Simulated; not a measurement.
Method: DFT PBE, scalar-relativistic, plane waves, PAW. All cells share a 420 eV cutoff and Γ-centred k meshes spaced about 0.3 Å⁻¹ or finer (0.25 for metals, 2π included). No spin polarisation.

Temperature and zero-point effects are left out.

Compare these two cells of Li3Ge4N, each relaxed at this level.

A. Space group Cm (No. 8), monoclinic, a = 14.165 Å, b = 2.973 Å, c = 7.006 Å, β = 104.5°. Li on its first site is surrounded by 1 N at 1.95 Å and 7 Ge at 2.50–2.80 Å; Li on its second site is surrounded by 2 N at 2.00 Å, 2 Ge at 2.48–2.63 Å and 1 Ge at 2.79 Å; Li on its third site is surrounded by 4 Ge at 2.75–3.00 Å and 2 Li at 2.97 Å; Ge on its first site is surrounded by 2 Ge at 2.57–2.71 Å, 4 Li at 2.63–2.75 Å and 2 Ge at 2.97 Å; N has 2 Ge at 1.91 Å and 3 Li at 1.95–2.00 Å; 3 more sites not described.

B. Space group P-3m1 (No. 164), trigonal, a = 3.923 Å, c = 9.972 Å. Li on a site of symmetry 3m has 3 N at 2.30 Å, 3 Li at 2.41 Å and 3 Ge at 2.77 Å; around Li on a site of symmetry -3m lie 8 Ge at 2.97–2.98 Å; around Ge on its first site lie 1 N at 2.00 Å, 3 Ge at 2.50 Å, 3 Li at 2.77 Å and 1 Li at 2.98 Å; around Ge on its second site lie 3 Ge at 2.50 Å and 3 Li at 2.97 Å; N is surrounded by 2 Ge at 2.00 Å and 6 Li at 2.30 Å.

Question: Which form is favoured at zero pressure, and by what margin per atom?

Answer: B is lower, by 37 meV/atom. A has space group Cm (No. 8), 17.9 Å³/atom and no gap on its mesh; B has space group P-3m1 (No. 164), 16.6 Å³/atom and no gap. Counting Ge or Li atoms around N (for each partner element, those within 1.25 times its shortest distance or 1.15 times the sum of covalent radii, where it is the nearest in units of that sum or under 1.3), A has N 5 and B has N 8. A holds Ge–Ge units of three or more atoms (shortest 2.50 Å); B holds Ge–Ge nets (shortest 2.50 Å). The denser one is the lower, and pressure would at first widen the difference. Both come from trial cells of a structure search, whose lowest cell (P3m1, 16.6 Å³/atom) lies 73 meV/atom below the lower of the two.

With atoms moved at random, B came back. A had no clear such test and can be a saddle point. Some candidate types were left out of the draw beforehand, so a known form may be missing.

Timing: 3 of the runs behind this (PBE cell relaxation; inputs of 8 atoms) took 2.6 to 10 min of wall time each, on one thread of Intel Xeon at 2.7 GHz. Launch command: `dft run input.yaml --threads 1 --pin off --max-ram 2560MiB --backend cpu --events-out ev --progress --plain --runs-dir out`. The hosts were shared, and the program was a development build.
